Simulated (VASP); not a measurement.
# Mg2ZnO3 (P1) in VASP: relaxation of cell and atoms with PBE

Aim: the relaxation of cell and atoms of Mg2ZnO3 with PBE.

Everything below comes from runs of VASP 6.6.1. Logs are shortened: lines on timing, memory, paths and dates and some standing lists are left out, and cuts for length are marked.

### Step 1. The crystal as given

The typed cell holds 12 atoms: a = 5.355 Å, b = 5.203 Å, c = 5.134 Å, α = 100.26°, β = 99.72°, γ = 119.55°.

The cell was built by a generator and needn't be a form met in nature.

### Step 2. Relaxation of cell and atoms, PBE

Contents of INCAR:

```
PREC = Normal ; ENCUT = 520
EDIFF = 1E-5 ; ISMEAR = 0
SIGMA = 0.05 ; LREAL = Auto
LASPH = True ; NELM = 80
ALGO = Fast ; ISIF = 3
LWAVE = False ; LCHARG = False
GGA = PE ; IBRION = 2
NSW = 110 ; EDIFFG = -0.03
ISYM = 0 ; KPAR = 2
```

Contents of KPOINTS:

```
Automatic mesh
0
Gamma
  4 4 4
```

Contents of POSCAR:

```
Mg2ZnO3
1.0
    2.7340280700     -4.6048176800      0.0353509900
    2.5818919500      4.5169410600     -0.0314199700
   -1.7716855400     -0.0069299000      4.8185306800
Mg Zn O
4 2 6
Direct
    0.0387978100      0.0456120100      0.5397276000
    0.3756387900      0.7012681900      0.4969425300
    0.6203782600      0.3136863600      0.4660476800
    0.5203912500      0.5022648400      0.9823613600
    0.1729965800      0.8636112600      0.9736780800
    0.7696105100      0.1502961500      0.9622934900
    0.9182517200      0.5690499700      0.2769623100
    0.4569314500      0.1085917300      0.7453164700
    0.5587258600      0.9032121500      0.2611022000
    0.0937700200      0.4082872800      0.7503818700
    0.2597935600      0.2521263100      0.2570914700
    0.7338895100      0.7376421700      0.7375788600
```

Potentials or basis: VASP PAW PBE potentials, release 64 (Mg, Zn, O).

Run with:

```
cat potpaw_PBE.64/Mg/POTCAR potpaw_PBE.64/Zn/POTCAR potpaw_PBE.64/O/POTCAR > POTCAR
mpirun -np 2 vasp_std > vasp.out
```

OUTCAR:

```text
PREC = Normal
   ENCUT = 520
   EDIFF = 1E-5
   ISMEAR = 0
   LREAL = Auto
   LASPH = True
   NELM = 80
   ISIF = 3
   GGA = PE
   IBRION = 2
   NSW = 110
   EDIFFG = -0.03
   ISYM = 0

 ion  position               nearest neighbor table
   1  0.039  0.046  0.540-  10 1.85  11 2.13   8 2.14  12 2.20   7 2.31   9 2.39   5 2.69   4 2.74
                             3 2.84   6 2.91   2 3.03   2 3.04   2 3.11   3 3.18   5 3.20   3 3.23
   2  0.376  0.701  0.497-   9 1.84  12 2.00   8 2.06  11 2.16   7 2.21  10 2.32   6 2.66   3 2.83
                             3 2.89   4 2.99   5 2.99   4 3.03   1 3.03   1 3.04   1 3.11   5 3.14
   3  0.620  0.314  0.466-  11 1.88   8 2.00   7 2.04   9 2.04  12 2.12  10 2.46   5 2.82   2 2.83
                             1 2.84   4 2.89   4 2.89   2 2.89   6 2.93   6 2.94   1 3.18   5 3.18
   4  0.520  0.502  0.982-  12 2.01   8 2.02  10 2.16   9 2.20   7 2.22  11 2.27   1 2.74   6 2.75
                             5 2.89   3 2.89   3 2.89   6 2.98   2 2.99   2 3.03   5 3.06   5 3.23
   5  0.173  0.864  0.974-  11 2.05   8 2.13  12 2.16   9 2.22  10 2.23   7 2.48   1 2.69   6 2.80
                             3 2.82   4 2.89   2 2.99   4 3.06   2 3.14   3 3.18   1 3.20   4 3.23
   6  0.770  0.150  0.962-   8 1.74   7 2.14  12 2.15  10 2.20   9 2.27   2 2.66   4 2.75   5 2.80
                             1 2.91   3 2.93   3 2.94   4 2.98   1 3.33
   7  0.918  0.569  0.277-   3 2.04   6 2.14   2 2.21   4 2.22   1 2.31   5 2.48
   8  0.457  0.109  0.745-   6 1.74   3 2.00   4 2.02   2 2.06   5 2.13   1 2.14
   9  0.559  0.903  0.261-   2 1.84   3 2.04   4 2.20   5 2.22   6 2.27   1 2.39
  10  0.094  0.408  0.750-   1 1.85   4 2.16   6 2.20   5 2.23   2 2.32   3 2.46
  11  0.260  0.252  0.257-   3 1.88   5 2.05   1 2.13   2 2.16   4 2.27
  12  0.734  0.738  0.738-   2 2.00   4 2.01   3 2.12   6 2.15   5 2.16   1 2.20

IMPORTANT INFORMATION: All symmetrisations will be switched off!
NOSYMM: (Re-)initialisation of all symmetry stuff for point group C_1.

----------------------------------------------------------------------------------------

                                     Primitive cell

  volume of cell :     116.8197

  direct lattice vectors                    reciprocal lattice vectors
     2.734028070 -4.604817680  0.035350990     0.186311044 -0.106020291  0.068350685
     2.581891950  4.516941060 -0.031419970     0.189935509  0.113308186  0.069998768
    -1.771685540 -0.006929900  4.818530680    -0.000128361  0.001516658  0.207487129

  length of vectors
     5.355418289  5.202875147  5.133922048     0.224997607  0.231978598  0.207492711

  position of ions in fractional coordinates (direct lattice)
     0.038797810  0.045612010  0.539727600
     0.375638790  0.701268190  0.496942530
     0.620378260  0.313686360  0.466047680
     0.520391250  0.502264840  0.982361360
     0.172996580  0.863611260  0.973678080
     0.769610510  0.150296150  0.962293490
     0.918251720  0.569049970  0.276962310
     0.456931450  0.108591730  0.745316470
     0.558725860  0.903212150  0.261102200
     0.093770020  0.408287280  0.750381870
     0.259793560  0.252126310  0.257091470
     0.733889510  0.737642170  0.737578860

  ion indices of the primitive-cell ions
   primitive index   ion index
                 1           1
                 2           2
                 3           3
                 4           4
                 5           5
                 6           6
                 7           7
                 8           8
                 9           9
                10          10
                11          11
                12          12

----------------------------------------------------------------------------------------

 KPOINTS: Automatic mesh

Automatic generation of k-mesh.
 Grid dimensions read from file:
 generate k-points for:    4    4    4

 Generating k-lattice:

  Cartesian coordinates                     Fractional coordinates (reciprocal lattice)
     0.046577761 -0.026505073  0.017087671     0.250000000 -0.000000000  0.000000000
     0.047483877  0.028327047  0.017499692    -0.000000000  0.250000000  0.000000000
    -0.000032090  0.000379164  0.051871782     0.000000000  0.000000000  0.250000000

  Length of vectors
     0.056249402  0.057994650  0.051873178

  Shift w.r.t. Gamma in fractional coordinates (k-lattice)
     0.000000000  0.000000000  0.000000000

 Subroutine IBZKPT returns following result:
 ===========================================

 Found     36 irreducible k-points:

 Following reciprocal coordinates:
            Coordinates               Weight
  0.000000  0.000000  0.000000      1.000000
  0.250000 -0.000000  0.000000      2.000000
  0.500000 -0.000000  0.000000      1.000000
  0.000000  0.250000  0.000000      2.000000
  0.250000  0.250000  0.000000      2.000000
  0.500000  0.250000  0.000000      2.000000
[... 16 lines left out ...]
  0.000000 -0.250000  0.250000      2.000000
  0.250000 -0.250000  0.250000      2.000000
 [... further k-points ...]
   k-points           NKPTS =     36   k-points in BZ     NKDIM =     36   number of bands    NBANDS=     41
   number of dos      NEDOS =    301   number of ions     NIONS =     12
   total plane-waves  NPLWV =  27000
   dimension x,y,z NGX =    30 NGY =   30 NGZ =   30
   dimension x,y,z NGXF=    60 NGYF=   60 NGZF=   60
   ions per type =               4   2   6
   NGX,Y,Z   is equivalent  to a cutoff of   9.31,  9.59,  9.71 a.u.
   NGXF,Y,Z  is equivalent  to a cutoff of  18.63, 19.17, 19.43 a.u.
 SYSTEM =  unknown system
   PREC   = normal    normal or accurate (medium, high low for compatibility)
   ISTART =      0    job   : 0-new  1-cont  2-samecut
   ICHARG =      2    charge: 1-file 2-atom 10-const
   ISPIN  =      1    spin polarized calculation?
   LNONCOLLINEAR =      F non collinear calculations
   LSORBIT =      F    spin-orbit coupling
   LASPH  =      T    aspherical Exc in radial PAW
   ENCUT  =  520.0 eV  38.22 Ry    6.18 a.u.   9.96  9.67  9.55*2*pi/ulx,y,z
   NELM   =     80;   NELMIN=  2; NELMDL= -5     # of ELM steps
   EDIFF  = 0.1E-04   stopping-criterion for ELM
   LREAL  =      T    real-space projection
   EDIFFG = -.3E-01   stopping-criterion for IOM
   NSW    =    110    number of steps for IOM
   IBRION =      2    ionic relax: 0-MD 1-quasi-New 2-CG
   NFREE  =      1    steps in history (QN), initial steepest desc. (CG)
   ISIF   =      3    stress and relaxation
   ISYM   =      0    0-nonsym 1-usesym 2-fastsym
   POTIM  = 0.5000    time-step for ionic-motion
   TEBEG  =    0.0;   TEEND  =   0.0 temperature during run
   PSTRESS=    0.0 pullay stress
   NELECT =      68.0000    total number of electrons
   NUPDOWN=      -1.0000    fix difference up-down
   EMIN   =  10.00;   EMAX   =-10.00  energy-range for DOS
   EFERMI =   0.00;   METHOD = LEGACY
   ISMEAR =     0;   SIGMA  =   0.05  broadening in eV -4-tet -1-fermi 0-gaus
   EFERMI_NEDOS =   21; number of points for ismear=-14 and -15
   IALGO  =     68    algorithm
   IMIX   =      4    mixing-type and parameters
     AMIX     =   0.40;   BMIX     =  1.00
     AMIX_MAG =   1.60;   BMIX_MAG =  1.00
  volume/ion in A,a.u.               =       9.73        65.69
  Fermi-wavevector in a.u.,A,eV,Ry     =   1.366907  2.583080 25.421613  1.868436
  Thomas-Fermi vector in A             =   2.493007
   LORBIT       =      0    0 simple, 1 ext, 2 COOP (PROOUT), +10 PAW based schemes
   GGA     = PE    functional components
   LHFCALC =     F    Hartree Fock is set to
   AEXX    =    0.0000 exact exchange contribution
   IVDW    =     0    specifies the selected vdW correction
   LEPSILON=     F    determine dielectric tensor
   LRPA    =     F    only Hartree local field effects (RPA)
 conjugate gradient relaxation of ions
 non-spin polarized calculation
 RMM-DIIS sequential band-by-band and
 Gauss-broadening in eV      SIGMA  =   0.05
  energy-cutoff  :      520.00
  volume of cell :      116.82
 maximum number of plane-waves:      3166
   NGX = 19   NGY = 19   NGZ = 19

--------------------------------------- Ionic step        1  -------------------------------------------

 number of electron      68.0000071 magnetization

 Free energy of the ion-electron system (eV)
  ---------------------------------------------------
  ext. energy  EPLUGINS =         0.00000000
  ---------------------------------------------------
  free energy    TOTEN  =       -62.28199922 eV

  energy without entropy =      -62.28199922  energy(sigma->0) =      -62.28199922

------------------------ aborting loop because EDIFF is reached ----------------------------------------

  FORCE on cell =-STRESS in cart. coord.  units (eV):
  Direction    XX          YY          ZZ          XY          YZ          ZX
  --------------------------------------------------------------------------------------
  -------------------------------------------------------------------------------------
  Total        4.1250805      7.4387918     11.3068738      0.1380921     -3.4334396     -0.2126032
  in kB       56.5753048    102.0227149    155.0732964      1.8939270    -47.0894786     -2.9158444
  external PRESSURE =     104.5571054 kB  Pullay stress =       0.0000000 kB
[... 119 lines left out ...]
  FREE ENERGIE OF THE ION-ELECTRON SYSTEM (eV)
  ---------------------------------------------------
  free  energy   TOTEN  =       -64.3127829371 eV

  energy  without entropy=      -64.3127829371  energy(sigma->0) =      -64.31278294

[... ionic steps 4 to 12 ...]

--------------------------------------- Ionic step       13  -------------------------------------------

 number of electron      68.0000033 magnetization

------------------------ aborting loop because EDIFF is reached ----------------------------------------

  FORCE on cell =-STRESS in cart. coord.  units (eV):
  Direction    XX          YY          ZZ          XY          YZ          ZX
  --------------------------------------------------------------------------------------
  -------------------------------------------------------------------------------------
  Total       -0.0092499      0.0130269      0.0515004      0.0155546     -0.0096586      0.0096311
  in kB       -0.1262235      0.1777646      0.7027740      0.2122583     -0.1318012      0.1314254
  external PRESSURE =       0.2514383 kB  Pullay stress =       0.0000000 kB
[... 77 lines left out ...]
  energy  without entropy=      -64.9664812864  energy(sigma->0) =      -64.96648129

--------------------------------------- Ionic step       15  -------------------------------------------

 number of electron      68.0000027 magnetization

 Free energy of the ion-electron system (eV)
  ---------------------------------------------------
  ext. energy  EPLUGINS =         0.00000000
  ---------------------------------------------------
  free energy    TOTEN  =       -64.96693844 eV

  energy without entropy =      -64.96693844  energy(sigma->0) =      -64.96693844

 E-fermi :   3.1295     XC(G=0): -11.3472

 val. band max:        2.8844889197   @ k =   0.5000   0.5000   0.0000
 cond. band min:       5.7358965448   @ k =   0.0000   0.0000   0.0000
 fundamental gap:      2.8514076251
 Fermi energy:         3.1295334495

 k-point     1 :       0.0000    0.0000    0.0000
  band No.  band energies     occupation
      1     -14.7383      2.00000
      2     -13.4964      2.00000
      3     -13.3338      2.00000
      4     -13.3046      2.00000
      5     -13.3010      2.00000
      6     -13.2754      2.00000
[... 1045 lines left out ...]
     40      12.6261      0.00000
     41      12.8905      0.00000

 [... further k-points ...]

------------------------ aborting loop because EDIFF is reached ----------------------------------------

  FORCE on cell =-STRESS in cart. coord.  units (eV):
  Direction    XX          YY          ZZ          XY          YZ          ZX
  --------------------------------------------------------------------------------------
  -------------------------------------------------------------------------------------
  Total        0.2056163      0.2165090      0.1079593     -0.0159563      0.0410614     -0.0023287
  in kB        2.8084593      2.9572398      1.4745881     -0.2179425      0.5608467     -0.0318073
  external PRESSURE =       2.4134290 kB  Pullay stress =       0.0000000 kB
[... 27 lines left out ...]
  FREE ENERGIE OF THE ION-ELECTRON SYSTEM (eV)
  ---------------------------------------------------
  free  energy   TOTEN  =       -64.9669384397 eV

  energy  without entropy=      -64.9669384397  energy(sigma->0) =      -64.96693844

 reached required accuracy - stopping structural energy minimisation
```

It took 8.9 min on 2 MPI ranks of Intel Xeon Platinum 8259CL at 2.50GHz (Skylake/Cascade Lake), shared host; peak memory 0.24 GiB.

Results:

| Item | Value |
| --- | --- |
| Free energy | -64.9669 eV |
| Relaxed volume | 9.78 Å³/atom |
| Relaxed cell | a = 5.240 Å, b = 5.239 Å, c = 5.235 Å, α = 99.70°, β = 99.60°, γ = 119.95° |
| Space group after relaxing (to 0.05 Å) | C2/m (No. 12) |
| Energy gained by relaxing | 223.7 meV/atom |
| Ionic steps | 15 |
| Pressure after relaxing | 0.2 GPa |
| Largest force after relaxing | 0.025 eV/Å |
| Band gap on the k mesh | 2.85 eV, indirect (least direct gap 3.19 eV) |

Forces in eV/Å, atoms in the order of the input:
```
Mg  -0.004  0.001 -0.015
Mg   0.008 -0.004 -0.004
Mg  -0.015  0.007 -0.009
Mg  -0.005 -0.002  0.011
Zn  -0.007  0.006  0.009
Zn  -0.006 -0.002  0.001
O   -0.007  0.008  0.020
O    0.012 -0.013 -0.016
O    0.022  0.002  0.010
O   -0.010 -0.013 -0.009
O    0.007  0.012  0.020
O    0.006 -0.001 -0.017
```

The path:
```csv
step,energy change (eV),largest force (eV/Å),pressure (GPa),volume (Å³)
1,0.0000,6.2915,10.46,116.82
2,-1.9706,0.8886,-9.65,127.85
3,-2.0308,0.8992,-6.93,125.16
4,-2.0347,0.8782,-7.53,125.68
5,-2.4499,0.7285,0.05,118.40
6,-2.4711,0.6937,2.51,116.46
7,-2.6108,0.4869,1.16,116.95
8,-2.6423,0.4501,0.41,117.31
9,-2.6722,0.1572,-0.49,117.86
10,-2.6749,0.1657,-0.99,118.09
11,-2.6818,0.0953,0.64,116.99
12,-2.6820,0.1030,0.37,117.15
13,-2.6844,0.0571,0.03,117.41
14,-2.6845,0.0594,-0.20,117.46
15,-2.6849,0.0246,0.24,117.30
```

Final structure:
```
Mg Zn O
1.0
     2.62132   -4.53680    0.00362
     2.62163    4.53579   -0.00456
    -1.75315   -0.00058    4.93231
Mg Zn O
4 2 6
Cartesian
  -0.8527 0.0134 2.4466
  1.7681 1.5396 2.4430
  1.7698 -1.5141 2.4472
  0.8931 0.0128 4.9102
  0.8941 3.0400 4.9078
  0.8923 -3.0152 4.9148
  3.5026 -1.4792 1.2440
  0.0329 -1.4747 3.6472
  3.5008 1.5016 1.2437
  0.0352 1.5055 3.6437
  0.9214 0.0114 1.2347
  2.6146 0.0144 3.6549
```

Levels at points of the mesh, in eV from the valence-band top:
| k point | band 32 | band 33 | band 34 | band 35 | band 36 | band 37 |
| --- | --- | --- | --- | --- | --- | --- |
| (0.00, 0.00, 0.00) | -0.50 | -0.38 | -0.34 | 2.85 | 6.74 | 7.52 |
| (0.50, 0.00, 0.00) | -0.77 | -0.42 | -0.20 | 5.69 | 6.01 | 8.02 |
| (0.00, 0.50, 0.00) | -0.77 | -0.41 | -0.20 | 5.69 | 6.01 | 8.01 |
| (0.50, 0.50, 0.00) | -0.29 | -0.14 | 0.00 | 5.58 | 5.72 | 6.72 |
| (0.00, 0.00, 0.50) | -0.70 | -0.08 | -0.07 | 5.01 | 5.94 | 7.53 |
| (0.50, 0.00, 0.50) | -0.47 | -0.30 | -0.20 | 5.92 | 5.94 | 6.72 |
| (0.00, 0.50, 0.50) | -0.47 | -0.30 | -0.20 | 5.92 | 5.95 | 6.72 |
| (0.50, 0.50, 0.50) | -0.68 | -0.65 | -0.43 | 6.06 | 6.46 | 8.12 |

A k mesh can miss the band edges. As with any semilocal functional, this PBE gap is likely too small.
